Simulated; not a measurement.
**A Be–O split interstitial in perovskite SrHfO3, 41 atoms, charge 0**

Aim: let the atoms about the defect relax, then read the frontier levels by PBEsol, HSE06 and r²SCAN.

Method: density functional theory, PAW datasets, plane waves.

## Step 1: The system as built

41 atoms (8 Sr, 8 Hf, 24 O, 1 Be); a = 8.211 Å, b = 8.211 Å, c = 8.211 Å, α = 90.00°, β = 90.00°, γ = 90.00°. All atoms were shaken off their sites by about 0.02 Å along each axis. Defect site 1: (0.250, 0.250, 0.500).

Steps to follow: (2) PBEsol relaxation at the single k point (¼, ¼, ¼), on 8 threads of Arm Neoverse-N1; (3) HSE06 single point at the single k point (¼, ¼, ¼), on 8 threads of Arm Neoverse-N1; (4) r²SCAN single point at the single k point (¼, ¼, ¼), on 8 threads of Arm Neoverse-N1.

## Step 2: PBEsol relaxation in the fixed cell

File in.yaml:

```yaml
crystal:
  lattice:
    - [8.211132, 0.000000, 0.000000]
    - [0.000000, 8.211132, 0.000000]
    - [0.000000, 0.000000, 8.211132]
  atoms:
    - { symbol: Sr, position: [0.998151, 0.002925, 0.000984] }
    - { symbol: Sr, position: [0.998521, 0.000674, 0.501614] }
    - { symbol: Sr, position: [0.998755, 0.501652, 0.998219] }
    - { symbol: Sr, position: [0.997249, 0.502265, 0.497937] }
    - { symbol: Sr, position: [0.495806, 0.002728, 0.000245] }
    - { symbol: Sr, position: [0.500711, 0.001118, 0.499688] }
    - { symbol: Sr, position: [0.504561, 0.496836, 0.002965] }
    - { symbol: Sr, position: [0.501722, 0.500428, 0.501162] }
    - { symbol: Hf, position: [0.251459, 0.246804, 0.254123] }
    - { symbol: Hf, position: [0.253300, 0.252024, 0.751037] }
    - { symbol: Hf, position: [0.252489, 0.752418, 0.248603] }
    - { symbol: Hf, position: [0.248465, 0.749736, 0.750025] }
    - { symbol: Hf, position: [0.750827, 0.250003, 0.250000] }
    - { symbol: Hf, position: [0.747092, 0.250895, 0.751197] }
    - { symbol: Hf, position: [0.750544, 0.748914, 0.248625] }
    - { symbol: Hf, position: [0.752313, 0.753307, 0.747605] }
    - { symbol: O, position: [0.246631, 0.248218, 0.002353] }
    - { symbol: O, position: [0.173982, 0.172702, 0.502176] }
    - { symbol: O, position: [0.250391, 0.752632, 0.997716] }
    - { symbol: O, position: [0.247091, 0.750521, 0.500234] }
    - { symbol: O, position: [0.753889, 0.251298, 0.000329] }
    - { symbol: O, position: [0.747757, 0.251392, 0.496621] }
    - { symbol: O, position: [0.753236, 0.749352, 0.000699] }
    - { symbol: O, position: [0.749641, 0.745619, 0.498938] }
    - { symbol: O, position: [0.002103, 0.249241, 0.255491] }
    - { symbol: O, position: [0.000985, 0.253757, 0.747805] }
    - { symbol: O, position: [0.998983, 0.749187, 0.255548] }
    - { symbol: O, position: [0.000583, 0.747565, 0.745695] }
    - { symbol: O, position: [0.496263, 0.251032, 0.251551] }
    - { symbol: O, position: [0.500746, 0.252126, 0.748688] }
    - { symbol: O, position: [0.500545, 0.751882, 0.253184] }
    - { symbol: O, position: [0.497246, 0.747636, 0.749538] }
    - { symbol: O, position: [0.249466, 0.001446, 0.244546] }
    - { symbol: O, position: [0.250707, 0.000774, 0.750620] }
    - { symbol: O, position: [0.246899, 0.499275, 0.247735] }
    - { symbol: O, position: [0.250407, 0.500111, 0.749784] }
    - { symbol: O, position: [0.747161, 0.003220, 0.253417] }
    - { symbol: O, position: [0.748015, 0.999116, 0.750487] }
    - { symbol: O, position: [0.752884, 0.498670, 0.251368] }
    - { symbol: O, position: [0.746887, 0.504754, 0.753595] }
    - { symbol: Be, position: [0.327419, 0.324576, 0.498716] }
  symmetry: { detect: false }
kpoints:
  mp_grid: { grid: [1, 1, 1], shift: [0.25, 0.25, 0.25] }
hamiltonian:
  xc: pbesol
scf:
  occupations: { method: fermi_dirac, width: 0.01 }
relax:
  f_tol: 0.03
  max_steps: 80
  escape_saddle: false
  adjacent_minimum: "off"
output:
  forces: true
  eigenvalues: true
  populations: true
```

On the command line:

```bash
$ dft run in.yaml --threads 8 --pin off --max-ram 13300MiB --runs-dir r --events-out ev --progress --plain
```

Standard output:

```text
Pseudopotentials: kind: paw
Functional definition: PBEsol
  exchange = pbesol_x
  correlation = pbesol_c
Crystal: 41 atoms, lattice volume = 553.617 Å³
Basis set: ecut = 420 eV, 10827 PW (Γ), exchange–correlation on 120×120×120 points (8 copies of the dense FFT grid, shifted against one another)
Bands: 261, of which v1, the nominal top of the filled ones, is band 217 counted from 1 (216 counted from 0)
Symmetry: 1 space group operations
k-points: 1
Non-local potential: Sr, projectors of the file, l = 0: 3, l = 1: 2, l = 2: 2
Non-local potential: Hf, projectors of the file, l = 0: 3, l = 1: 2, l = 2: 2, l = 3: 3
Non-local potential: O, projectors of the file, l = 0: 2, l = 1: 2, l = 2: 1
Non-local potential: Be, projectors of the file, l = 0: 2, l = 1: 2, l = 2: 1
PAW form: soft (Blöchl's): semilocal exchange-correlation on the pseudo side does not see the compensation charge
PAW frozen core: Sr, regenerated for the run's functional, and the local potential with it (the file was generated under x = pbe(κ = 0.804, μ = 0.2195149727645171), c = pbe(β = 0.06672455060314922))
PAW frozen core: Hf, regenerated for the run's functional, and the local potential with it (the file was generated under x = pbe(κ = 0.804, μ = 0.2195149727645171), c = pbe(β = 0.06672455060314922))
PAW frozen core: O, regenerated for the run's functional, and the local potential with it (the file was generated under x = pbe(κ = 0.804, μ = 0.2195149727645171), c = pbe(β = 0.06672455060314922))
PAW frozen core: Be, regenerated for the run's functional, and the local potential with it (the file was generated under x = pbe(κ = 0.804, μ = 0.2195149727645171), c = pbe(β = 0.06672455060314922))
PAW one-centre angular grid: Sr, 110 points (default); XC on 64 Gauss nodes
PAW one-centre angular grid: Hf, 590 points (default); XC on 64 Gauss nodes
PAW one-centre angular grid: O, 110 points (default); XC on 64 Gauss nodes
PAW one-centre angular grid: Be, 110 points (default); XC on 64 Gauss nodes
Initial density: superposition of atomic densities (neutral atoms: chi_scale 0, normalization atom), corrected by the library's trained network
Initial wavefunctions: pseudopotential atomic-orbital guess
Functional: x = pbesol(κ = 0.804, μ = 0.12345679012345678), c = pbesol(β = 0.046)
SCF iter   1: F=—  HF=-166336.705065 eV  |F-HF|=—  |Δ(HF+E_count)|=         —  Δρ=1.83e-2  dr2=1.67e0  ethr=1.77e-3  ⟨swp⟩=7.0  Hψ=1162  notcnv=0  defer=30
preconditioner: auto → Resta (q_TF=auto, 2.620 Å⁻¹)  ε∞=4.6  [insulator: Δε(μ)=0.565 eV  Ē_g=16.625 eV  σ=0.010 eV  W_gap=1.00  n_scr=170 (ndim 8)  ℏωp=31.6 eV  f_vac=0.014  D(μ)=0.00/eV (n_scr^D=0)  ε∞_Penn≈4.6]
SCF iter   2: F=—  HF=-166336.319039 eV  |F-HF|=—  |Δ(HF+E_count)|=   3.86e-1  Δρ=5.07e-3  dr2=9.66e-2  ethr=3.84e-4  ⟨swp⟩=2.0  Hψ=477  notcnv=0  defer=37
SCF iter   3: F=—  HF=-166336.302411 eV  |F-HF|=—  |Δ(HF+E_count)|=   1.66e-2  Δρ=2.25e-3  dr2=2.57e-2  ethr=2.23e-5  ⟨swp⟩=3.0  Hψ=408  notcnv=0  defer=37
SCF iter   4: F=—  HF=-166336.300370 eV  |F-HF|=—  |Δ(HF+E_count)|=   2.04e-3  Δρ=1.56e-3  dr2=2.18e-2  ethr=5.93e-6  ⟨swp⟩=3.0  Hψ=410  notcnv=0  defer=37
SCF iter   5: F=—  HF=-166336.298671 eV  |F-HF|=—  |Δ(HF+E_count)|=   1.70e-3  Δρ=3.84e-4  dr2=1.13e-3  ethr=5.02e-6  ⟨swp⟩=2.0  Hψ=347  notcnv=0  defer=37
SCF iter   6: F=—  HF=-166336.298534 eV  |F-HF|=—  |Δ(HF+E_count)|=   1.37e-4  Δρ=1.64e-4  dr2=2.02e-4  ethr=2.60e-7  ⟨swp⟩=2.0  Hψ=390  notcnv=0  defer=37
SCF iter   7: F=—  HF=-166336.298527 eV  |F-HF|=—  |Δ(HF+E_count)|=   7.16e-6  Δρ=6.24e-5  dr2=2.57e-5  ethr=4.65e-8  ⟨swp⟩=2.0  Hψ=427  notcnv=0  defer=37
SCF iter   8: F=-166336.298526 eV  HF=-166336.298528 eV  |F-HF|=1.99e-6  |Δ(HF+E_count)|=   1.22e-6  Δρ=2.71e-5  dr2=4.80e-6  ethr=5.18e-9  ⟨swp⟩=16.0  Hψ=1314  notcnv=0
SCF 1 converged in 8 iterations: F = -166336.298526 eV  dr2 = 4.80e-6
relax step   1: F+E_penalty+E_count = -166336.29852608 eV  Δ(F+E_penalty+E_count) = +0.000e0 eV  max|allowed force component| = 5.915e0 eV/Å  Δτ_max = 0.0000 Å  (8 SCF iters, dr2 threshold 2.25e-5 eV, accepted)
[... from here on, the SCF cycles and remarks between the steps are left out ...]
relax step   2: F+E_penalty+E_count = -166339.23500431 eV  Δ(F+E_penalty+E_count) = -2.936e0 eV  max|allowed force component| = 3.798e0 eV/Å  Δτ_max = 0.1947 Å  (7 SCF iters, dr2 threshold 1.00e-4 eV, accepted)
relax step   3: F+E_penalty+E_count = -166340.08008239 eV  Δ(F+E_penalty+E_count) = -8.451e-1 eV  max|allowed force component| = 5.446e0 eV/Å  Δτ_max = 0.1993 Å  (7 SCF iters, dr2 threshold 1.00e-4 eV, accepted)
relax step   4: F+E_penalty+E_count = -166340.72033419 eV  Δ(F+E_penalty+E_count) = -6.403e-1 eV  max|allowed force component| = 7.580e-1 eV/Å  Δτ_max = 0.1515 Å  (7 SCF iters, dr2 threshold 1.00e-4 eV, accepted)
relax step   5: F+E_penalty+E_count = -166341.14716371 eV  Δ(F+E_penalty+E_count) = -4.268e-1 eV  max|allowed force component| = 6.485e-1 eV/Å  Δτ_max = 0.2000 Å  (7 SCF iters, dr2 threshold 3.59e-5 eV, accepted)
relax step   6: F+E_penalty+E_count = -166341.33310494 eV  Δ(F+E_penalty+E_count) = -1.859e-1 eV  max|allowed force component| = 8.948e-1 eV/Å  Δτ_max = 0.1539 Å  (7 SCF iters, dr2 threshold 2.63e-5 eV, accepted)
relax step   7: F+E_penalty+E_count = -166341.55406344 eV  Δ(F+E_penalty+E_count) = -2.210e-1 eV  max|allowed force component| = 6.449e-1 eV/Å  Δτ_max = 0.1104 Å  (6 SCF iters, dr2 threshold 1.00e-4 eV, accepted)
relax step   8: F+E_penalty+E_count = -166342.01691000 eV  Δ(F+E_penalty+E_count) = -4.628e-1 eV  max|allowed force component| = 8.325e-1 eV/Å  Δτ_max = 0.1939 Å  (6 SCF iters, dr2 threshold 1.00e-4 eV, accepted)
relax step   9: F+E_penalty+E_count = -166342.47246937 eV  Δ(F+E_penalty+E_count) = -4.556e-1 eV  max|allowed force component| = 7.711e-1 eV/Å  Δτ_max = 0.1957 Å  (7 SCF iters, dr2 threshold 1.00e-4 eV, accepted)
relax step  10: F+E_penalty+E_count = -166342.89782612 eV  Δ(F+E_penalty+E_count) = -4.254e-1 eV  max|allowed force component| = 7.432e-1 eV/Å  Δτ_max = 0.2000 Å  (6 SCF iters, dr2 threshold 1.00e-4 eV, accepted)
relax step  11: F+E_penalty+E_count = -166343.14487315 eV  Δ(F+E_penalty+E_count) = -2.470e-1 eV  max|allowed force component| = 4.232e-1 eV/Å  Δτ_max = 0.2000 Å  (7 SCF iters, dr2 threshold 1.00e-4 eV, accepted)
relax step  12: F+E_penalty+E_count = -166343.16976566 eV  Δ(F+E_penalty+E_count) = -2.489e-2 eV  max|allowed force component| = 3.146e-1 eV/Å  Δτ_max = 0.1369 Å  (6 SCF iters, dr2 threshold 5.81e-5 eV, accepted)
relax step  13: F+E_penalty+E_count = -166343.33449788 eV  Δ(F+E_penalty+E_count) = -1.647e-1 eV  max|allowed force component| = 3.866e-1 eV/Å  Δτ_max = 0.2000 Å  (7 SCF iters, dr2 threshold 3.21e-5 eV, accepted)
relax step  14: F+E_penalty+E_count = -166343.45843631 eV  Δ(F+E_penalty+E_count) = -1.239e-1 eV  max|allowed force component| = 3.896e-1 eV/Å  Δτ_max = 0.1910 Å  (6 SCF iters, dr2 threshold 8.26e-5 eV, accepted)
relax step  15: F+E_penalty+E_count = -166343.46730453 eV  Δ(F+E_penalty+E_count) = -8.868e-3 eV  max|allowed force component| = 7.137e-1 eV/Å  Δτ_max = 0.1122 Å  (6 SCF iters, dr2 threshold 1.00e-4 eV, accepted)
relax step  16: F+E_penalty+E_count = -166343.54219546 eV  Δ(F+E_penalty+E_count) = -7.489e-2 eV  max|allowed force component| = 3.792e-1 eV/Å  Δτ_max = 0.2000 Å  (6 SCF iters, dr2 threshold 1.00e-4 eV, accepted)
relax step  17: F+E_penalty+E_count = -166343.56225428 eV  Δ(F+E_penalty+E_count) = -2.006e-2 eV  max|allowed force component| = 2.466e-1 eV/Å  Δτ_max = 0.0518 Å  (5 SCF iters, dr2 threshold 4.06e-5 eV, accepted)
relax step  18: F+E_penalty+E_count = -166343.57462671 eV  Δ(F+E_penalty+E_count) = -1.237e-2 eV  max|allowed force component| = 8.429e-2 eV/Å  Δτ_max = 0.0244 Å  (5 SCF iters, dr2 threshold 1.72e-5 eV, accepted)
relax step  19: F+E_penalty+E_count = -166343.57292211 eV  Δ(F+E_penalty+E_count) = +1.705e-3 eV  max|allowed force component| = 1.488e-1 eV/Å  Δτ_max = 0.0352 Å  (8 SCF iters, rejected (line search))
relax step  20: F+E_penalty+E_count = -166343.57979803 eV  Δ(F+E_penalty+E_count) = -5.171e-3 eV  max|allowed force component| = 3.952e-2 eV/Å  Δτ_max = 0.0174 Å  (7 SCF iters, accepted)
relax step  21: F+E_penalty+E_count = -166343.58159354 eV  Δ(F+E_penalty+E_count) = -1.796e-3 eV  max|allowed force component| = 4.465e-2 eV/Å  Δτ_max = 0.0213 Å  (8 SCF iters, accepted)
relax step  22: F+E_penalty+E_count = -166343.58208313 eV  Δ(F+E_penalty+E_count) = -4.896e-4 eV  max|allowed force component| = 1.505e-2 eV/Å  Δτ_max = 0.0055 Å  (6 SCF iters, accepted)
SCF converged after 6 iterations
Free energy (F): -166343.582083 eV
Harris-Foulkes:  -166343.582083 eV  (|F-HF|=8.19e-8)
Internal energy: -166343.582083 eV  (E = F + TS)
E sigma→0 (E₀):  -166343.582083 eV
Fermi energy:    14.672297 eV
--- Per-component energies (eV) ---
  E_band       = -978.587680
  E_kinetic    = 9567.003883
  E_local      = -64691.631484  (includes V_loc(G=0)·N_el)
  E_nonlocal   = -7105.960559
  E_hartree    = 28392.252455
  E_xc         = -5537.603639
  E_vxc        = -5704.257114  (∫ρ·V_xc dr)
  E_paw        = -79327.299931  (= ΣΔE_a)
  E_vpaw       = 10171.704582  (= ΣTr[D̂ρ^β])
  E_aug_tail   = 0.058786  (compensation charges beyond the density's cutoff)
  E_ewald      = -47652.341547
  E_core_change = 11.939953  (= ΣΔE_core)
  E_smearing   = -0.000000  (= −TS)
  E_closure    = -0.000000  (closes the sum)
  Σ components = -166343.582083   (vs F -166343.582083, Δ=0.00e0)
--- Forces (eV/Å), atoms counted from 1 ---
  atom   1  Sr    -0.00538752    -0.00433772     0.00325468
  atom   2  Sr    -0.00023620    -0.00755559     0.00187765
  atom   3  Sr    -0.00213574     0.00419287    -0.00087510
  atom   4  Sr    -0.00812457     0.00440647    -0.00126090
  atom   5  Sr     0.00479796    -0.00148129    -0.00115385
  atom   6  Sr     0.00021488     0.00207055     0.00159700
  atom   7  Sr     0.00194696    -0.00120793    -0.00034878
  atom   8  Sr     0.00386004     0.00884205    -0.00774762
  atom   9  Hf     0.01287421    -0.01504886    -0.01407816
  atom  10  Hf     0.00390640    -0.01187689    -0.00764845
  atom  11  Hf    -0.00452812     0.00247280    -0.00379008
  atom  12  Hf     0.00179567     0.00427194    -0.00248671
  atom  13  Hf     0.00137413     0.00333686    -0.01172746
  atom  14  Hf    -0.01024346     0.00497610    -0.00520743
  atom  15  Hf     0.01220648    -0.00438067     0.01050218
  atom  16  Hf     0.01248039    -0.00599795    -0.00566233
  atom  17  O      0.00124400    -0.00178376     0.01021319
  atom  18  O     -0.00730337     0.00757271     0.00031196
  atom  19  O     -0.00037835     0.00233492     0.00560333
  atom  20  O     -0.00003489    -0.00415707     0.00305400
  atom  21  O      0.00181624     0.00102671     0.00946189
  atom  22  O      0.00334943    -0.00196525     0.00594018
  atom  23  O     -0.00310819     0.00229529    -0.00112935
  atom  24  O     -0.00726010     0.00855427     0.00167148
  atom  25  O     -0.00874358     0.00602394     0.00776937
  atom  26  O      0.00673914     0.00143671    -0.00019236
  atom  27  O      0.00271648    -0.00146631    -0.00974141
  atom  28  O      0.00014618     0.00249579     0.00023450
  atom  29  O     -0.00543875     0.00096434     0.00484796
  atom  30  O     -0.00846090    -0.01253146    -0.00388209
  atom  31  O     -0.00436682     0.00130757     0.00198702
  atom  32  O     -0.00864523     0.00157624    -0.00294000
  atom  33  O     -0.00115214     0.00441983     0.00204357
  atom  34  O     -0.00099116    -0.00019284    -0.00263980
  atom  35  O      0.00222212     0.00206058     0.00579756
  atom  36  O      0.00165271    -0.00211816     0.00258334
  atom  37  O      0.00236206     0.00270238     0.00043540
  atom  38  O      0.00319309     0.00061764    -0.00288309
  atom  39  O     -0.00222850    -0.00117446    -0.00288711
  atom  40  O     -0.00420042     0.00534584     0.00352461
  atom  41  Be     0.01210038    -0.00804688     0.00552567
  max |Σ_I F_I| component: 4.56e-5 eV/Å
--- Band table (eV) ---
  k-point 0: bands = [... 205 lower levels ..., "10.0986", "10.1456", "10.1790", "10.2507", "10.3202", "10.3994", "10.4048", "10.4938", "10.5286", "10.6421", "10.7929", "14.2116", "15.1330", "15.2697", "15.3619", "15.4858", "15.5770", "15.7691", "15.9257", "16.1501", "16.2379", "16.3637", "16.4816", "16.5633", ... 32 higher levels ...]
--- Relaxed structure (22 steps of the walk, 21 accepted, 0 SCFs on fresh bases) ---
  F+E_penalty+E_count = -166343.58208313 eV   max|allowed force component| = 1.505e-2 eV/Å
  atoms:
    - { symbol: Sr, position: [1.013032223366176, 0.01898302709202373, 0.014522277032841003] }
    - { symbol: Sr, position: [1.0207859044358014, -0.007285512538711673, 0.49167881358396354] }
[... 3 atoms left out ...]
    - { symbol: Sr, position: [0.5227354746900119, -0.049275511104316355, 0.4972571593810917] }
[... 2 atoms left out ...]
    - { symbol: Hf, position: [0.2560630909684011, 0.2564224707395377, 0.27034196024368157] }
    - { symbol: Hf, position: [0.22523149415894872, 0.2546369034893075, 0.7552980999487413] }
[... 7 atoms left out ...]
    - { symbol: O, position: [0.3010870252032333, 0.13316742697234416, 0.507300059380324] }
[... 6 atoms left out ...]
    - { symbol: O, position: [-0.007709971657486314, 0.2306740184751604, 0.3007859759324774] }
    - { symbol: O, position: [-0.015608948911004521, 0.22905439214881063, 0.6841674788141655] }
[... 2 atoms left out ...]
    - { symbol: O, position: [0.4936013947088319, 0.26842943949701326, 0.1877319435490136] }
    - { symbol: O, position: [0.480282163297206, 0.2787929277271477, 0.755577958799198] }
[... 10 atoms left out ...]
    - { symbol: Be, position: [0.44379509163187403, 0.25659944005692265, 0.5465165798576163] }
--- Löwdin populations: 41 sites ---
  site symbol       q [e]
     0     Sr      8.2581
     1     Sr      8.2542
     2     Sr      8.2496
     3     Sr      8.2948
     4     Sr      8.2510
     5     Sr      8.2495
     6     Sr      8.2478
     7     Sr      8.3439
     8     Hf     25.0380
     9     Hf     25.0099
    10     Hf     24.8809
    11     Hf     24.8526
    12     Hf     24.8049
    13     Hf     24.8160
    14     Hf     24.8834
    15     Hf     24.8650
    16      O      6.8689
    17      O      7.0381
    18      O      6.8338
    19      O      6.8787
    20      O      6.8178
    21      O      6.9792
    22      O      6.8049
    23      O      6.9111
    24      O      6.8799
    25      O      6.8121
    26      O      6.8301
    27      O      6.8032
    28      O      6.8360
    29      O      6.9147
    30      O      6.8891
    31      O      6.9008
    32      O      6.8648
    33      O      6.8505
    34      O      6.8283
    35      O      6.8440
    36      O      6.8244
    37      O      6.8214
    38      O      6.8469
    39      O      6.8476
    40     Be      0.6354
  spilling = 0.007693 (of n_electrons = 434.000000)
```

Wall time 3.6 min (8 threads of Arm Neoverse-N1, shared host); peak memory 1.2 GiB.

Step by step:

```tsv
accepted step	energy change (eV)	largest force component (eV/Å)	SCF cycles
1	0.000	5.915	8
2	-2.936	3.798	7
3	-3.782	5.446	7
4	-4.422	0.758	7
5	-4.849	0.648	7
6	-5.035	0.895	7
7	-5.256	0.645	6
8	-5.718	0.833	6
9	-6.174	0.771	7
10	-6.599	0.743	6
11	-6.846	0.423	7
12	-6.871	0.315	6
13	-7.036	0.387	7
14	-7.160	0.390	6
15	-7.169	0.714	6
16	-7.244	0.379	6
17	-7.264	0.247	5
18	-7.276	0.084	5
19	-7.281	0.040	7
20	-7.283	0.045	8
21	-7.284	0.015	6
```

Largest shifts, less the median shift:

```tsv
atom	shift (Å)	dx	dy	dz
Be41	1.194	0.969	-0.579	0.390
O18	1.113	1.057	-0.345	0.039
O22	0.878	-0.868	-0.133	-0.033
O26	0.584	-0.123	-0.223	-0.525
O29	0.541	-0.009	0.122	-0.527
O28	0.491	-0.039	0.249	0.422
O36	0.481	-0.464	0.039	0.119
Sr6	0.476	0.194	-0.434	-0.023
```

Neighbours of the placed atom Be41, before and after:

```tsv
atom	before (Å)	after (Å)	own shift (Å)
O18	1.773	1.582	1.094
O22	3.503	1.681	0.889
O30	2.568	1.752	0.282
Hf10	2.240	2.482	0.234
Sr8	2.033	2.518	0.473
Sr6	3.013	2.625	0.452
Hf9	2.198	2.742	0.159
Hf14	4.067	2.951	0.059
```

Spacing of the frontier levels at the single k point (¼, ¼, ¼): 0.92 eV (14.212 to 15.133 eV).

[end of part 1 of 3]
